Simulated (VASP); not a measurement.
Runs of VASP 6.6.1 on SmS. The structure is cubic, space group F-43m (No. 216). The conventional cell has a = 6.599 Å, b = 6.599 Å, c = 6.599 Å, α = 90.00°, β = 90.00°, γ = 90.00°. Sm (site symmetry -43m) is surrounded by 4 S at 2.86 Å. S (site symmetry -43m) has 4 Sm at 2.86 Å as nearest neighbours. Measurements of this composition are mostly on another form, of space group No. 225.

```tsv
level	gap on the mesh (eV)	pressure (GPa)	moment (μB)	relaxed volume (Å³/atom)
revPBE	none	0.0	6.00	35.21
BLYP	none	0.0	5.99	(a)
RPBE	none	0.0	6.00	35.64
LDA	none	0.0	6.00	31.01
vdW-DF-cx	none	0.0	6.00	(b)
```

Alike in all rows: task relaxation of cell and atoms; potentials or basis VASP PAW PBE potentials, release 64 (Sm, S); spin collinear, ferromagnetic start; cell relaxed; k mesh 5 × 5 × 5; cutoff (eV) 600; smearing fermi-dirac 0.05 eV.

Question: Fill in the values left out.

Answer: (a) 36.22; (b) 32.42.

Caveats: the magnetic or orbital state may not be the lowest; the PAW data sets were made with another functional, which shifts forces and pressure a little; spin-orbit coupling is left out, which moves the levels of the heavy elements; without U or exact exchange the f levels are misplaced, which can close gaps and shift moments and volumes.

A k mesh can miss the band edges, and the runs leave out spin-orbit coupling on Sm.

A gap of «none» marks a metal or a gap under the smearing width.

Runs at the PBE level aren't shown here.

Wall-clock times with 2 atoms in the input: RPBE cell relaxation, 86 s; revPBE cell relaxation, 87 s; BLYP cell relaxation, 95 s; LDA cell relaxation, 1.9 min; vdW-DF-cx cell relaxation, 10 min. They ran on one MPI rank of Intel Xeon 6975P-C (Granite Rapids). Launch command: `mpirun -np 1 vasp_std > vasp.out`. The times give a sense of scale, and aren't a controlled comparison. The hosts were shared, so the times are rough.
